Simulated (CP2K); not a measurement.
**GaF in CP2K: the effect of functional**

Crystal: GaF.

```
Ga F
1.0
     2.88766    0.00000    0.00000
     0.00000    2.88766    0.00000
     0.00000    0.00000    3.91613
Ga F
1 1
Direct
  0.00000 0.00000 0.00000
  0.50000 0.50000 0.50000
```

The cell was built by a generator and needn't be a form met in nature.

Alike in all runs:

* Program: CP2K 2026.2
* Task: single point
* Potentials or basis: POTENTIAL_UZH Ga GTH-PBE-q13, F GTH-PBE-q7; TZVP-MOLOPT-PBE-GTH basis
* Density cutoff: 14966 eV
* k mesh: 9 × 9 × 7
* Occupations: fermi-dirac, width 0.05 eV
* Spin: no spin polarisation

| functional | gap on the mesh (eV) | pressure (GPa) |
| --- | --- | --- |
| PBE | 0.33 | -3.6 |
| LDA | 0.40 | -9.3 |
| PBEsol | 0.32 | -6.9 |
| revPBE | 0.31 | -1.7 |
| WC | 0.33 | -7.0 |
| RPBE | ? | ? |
| SCAN | 0.49 | -6.1 |

Problem. What does the run with functional RPBE give?

Solution. gap on the mesh 0.31 eV; pressure -1.0 GPa.

Caveats: an odd mesh through Γ misses points on the zone boundary, where band edges often lie; the basis of atomic orbitals isn't converged, which shifts pressures, moduli and gaps; the potentials were made for another functional, which shifts forces and pressure (some runs).

Wall times with 2 atoms in the input: LDA single point, 58 s; WC single point, 60 s; PBEsol single point, 61 s; revPBE single point, 63 s; PBE single point, 64 s; RPBE single point, 66 s; SCAN single point, 2 min. They ran on one thread of Arm Neoverse V2. The times give a sense of scale, and aren't a controlled comparison. The hosts were shared, so the times are rough.
